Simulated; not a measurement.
Computed with DFT PBE, scalar-relativistic, plane waves, PAW. Settings: cutoff 420 eV, Γ-centred meshes spaced at most about 0.3 Å⁻¹ (2π included), Gaussian smearing. No spin polarisation.

Temperature and zero-point effects are left out.

Two forms of LaLu3O6 were relaxed alike.

A.

```xyz
10
Lattice="4.1346 0.0000 0.0000 0.0000 3.7077 0.0000 -0.1029 0.0000 10.1305" Properties=species:S:1:pos:R:3 pbc="T T T"
La    2.8791    1.8539    1.8025
Lu    0.7117    0.0000    9.2479
Lu    0.8400    0.0000    4.5970
Lu    2.9100    1.8539    6.7156
O     3.0214    0.0000    8.0100
O     0.8732    1.8539    3.2430
O     0.8455    1.8539    6.1240
O     3.7129    0.0000    0.9076
O     1.4053    1.8539    9.9179
O     2.9081    0.0000    5.1524
```

B.

```xyz
10
Lattice="3.6903 0.0000 0.0000 -1.8451 3.1959 0.0000 0.0000 0.0000 11.8191" Properties=species:S:1:pos:R:3 pbc="T T T"
La    0.0000    2.1306    1.3916
Lu    1.8451    1.0653    4.4979
Lu    1.8451    1.0653   10.1638
Lu    0.0000    2.1306    7.3387
O     1.8451    1.0653    2.2485
O     1.8451    1.0653    7.9664
O     0.0000    2.1306    4.0138
O     0.0000    2.1306    9.6686
O     0.0000    0.0000   11.7016
O     0.0000    0.0000    6.0141
```

Task: Which is lower in energy, and by how much?

Result: B is lower, by 49 meV/atom. A has space group Pm (No. 6), 15.5 Å³/atom and a gap of 3.03 eV on its mesh; B has space group P3m1 (No. 156), 13.9 Å³/atom and a gap of 3.89 eV. Counting O atoms around La and Lu (those within 1.25 times the shortest such distance or 1.15 times the sum of covalent radii, 1.27 where that leaves under three; a plus sign parts nearer from farther groups; a slash parts the counts of unlike sites), A has La 2+3, Lu 4+1/6 and B has La 3+4, Lu 4+3/7. The denser one is the lower, and pressure would at first widen the difference. In A, around La lie 2 O at 2.22 Å, 3 O at 2.44–2.57 Å, 1 O at 3.42 Å, 2 La at 3.71 Å, 4 O at 3.83–3.89 Å and 8 Lu at 3.86–3.95 Å; Lu on its first site is surrounded by 4 O at 2.09–2.21 Å, 1 O at 2.62 Å, 1 O at 3.41 Å, 2 O at 3.64 Å, 6 Lu at 3.69–3.83 Å and 4 La at 3.86 Å; around O on its first site lie 3 Lu at 2.21–2.26 Å and 1 Lu at 2.62 Å; 7 more sites not described. In B, La is surrounded by 3 O at 2.30 Å, 4 O at 2.61–2.62 Å, 1 O at 3.54 Å, 6 La at 3.69 Å and 6 Lu at 3.72–3.77 Å; Lu on its first site has 4 O at 2.18–2.25 Å, 3 O at 2.61 Å, 1 O at 3.47 Å, 9 Lu at 3.55–3.69 Å and 3 La at 3.77 Å; around O on its first site lie 1 Lu at 2.25 Å, 3 La at 2.30 Å, 3 O at 2.77 Å and 3 O at 3.18 Å; 7 more sites not described. Both come from invented guesses.

Kohn–Sham gaps at this level usually fall short of measured ones. Cells relaxed within their symmetry can be saddle points.
